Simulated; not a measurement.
**LaP (zincblende) under strain**

LaP (zincblende), relaxed with r2SCAN. It is cubic, F-43m (No. 216); a = 6.633 Å in the conventional setting, 36.48 Å³ an atom. La is surrounded by 4 P at 2.87 Å; P is surrounded by 4 La at 2.87 Å.

The axes x, y and z are those of this cell:
```
La P
1.0
     0.00000    3.31641    3.31641
     3.31641    0.00000    3.31641
     3.31641    3.31641    0.00000
La P
1 1
Direct
  0.00000 0.00000 0.00000
  0.25000 0.25000 0.25000
```

Unstrained: PBE gives a direct gap of 1.528 eV at W. r2SCAN gives a direct gap of 1.736 eV at W. HSE06 gives a direct gap of 2.107 eV at W. Meshes: PBE 6×6×6, r2SCAN 6×6×6, HSE06 4×4×4. Strains are changes of length per length. After each strain the atoms were relaxed again with r2SCAN within the symmetry that the strain leaves, so tilts or polar shifts that break it weren't tested; points keep the names that they have in the unstrained zone. (Calculated; spin-unpolarised; the phase may be known or hypothetical.)

Changes of the least gap in eV (an overlap counts as a negative gap):
```tsv
strain	volume change (%)	space group	PBE	r2SCAN	HSE06	energy rise, r2SCAN (meV/atom)
uniaxial -2.22 % along [111]	-2.2	R3m	-0.022	-0.017	-0.021	3.4
isotropic -1.61 % on every length	-4.8	F-43m	-0.041	-0.033	-0.043	13.4
uniaxial +1.54 % along x	+1.5	I-4m2	–	–	-0.012	–
```

Uniaxial -2.22 % along [111], other directions held. PBE: the gap goes from 1.528 to 1.506 eV (-0.022 eV); the edges move from W to W → U [(-3/8, 0, 3/8)]; least and direct gap lie within 0.04 eV, so its kind isn't settled. HSE06: the gap goes from 2.107 to 2.086 eV (-0.021 eV). Stress change with r2SCAN, compression positive: xx +1.10, yy +1.10, zz +1.10, xy +0.12, xz +0.12, yz +0.12 GPa.

Isotropic -1.61 % on every length. PBE: the gap goes from 1.528 to 1.487 eV (-0.041 eV); it turns from direct (W) to indirect (X → U); least and direct gap lie within 0.04 eV, so its kind isn't settled. HSE06: the gap goes from 2.107 to 2.064 eV (-0.043 eV). Stress change with r2SCAN, compression positive: xx +2.57, yy +2.57, zz +2.57 GPa. For HSE06, dE_g/d ln V = 0.9 eV over this step.

Uniaxial +1.54 % along x, other directions held. HSE06: the gap goes from 2.107 to 2.095 eV (-0.012 eV).

Spin-orbit coupling is left out.

The meshes of the hybrids are coarse, so their gaps aren't converged to the digits shown.

Wall times with 2 atoms in the input: PBE single point (3 runs), 0.87 to 1.4 s each; r2SCAN single point (3 runs), 2 to 3.2 s each; HSE06 single point (4 runs), 17 to 23 s each. They ran on 4 threads of Arm Neoverse V1 (where recorded). The times give a sense of scale, and aren't a controlled comparison. Some hosts were shared with other jobs. The program was a development build.
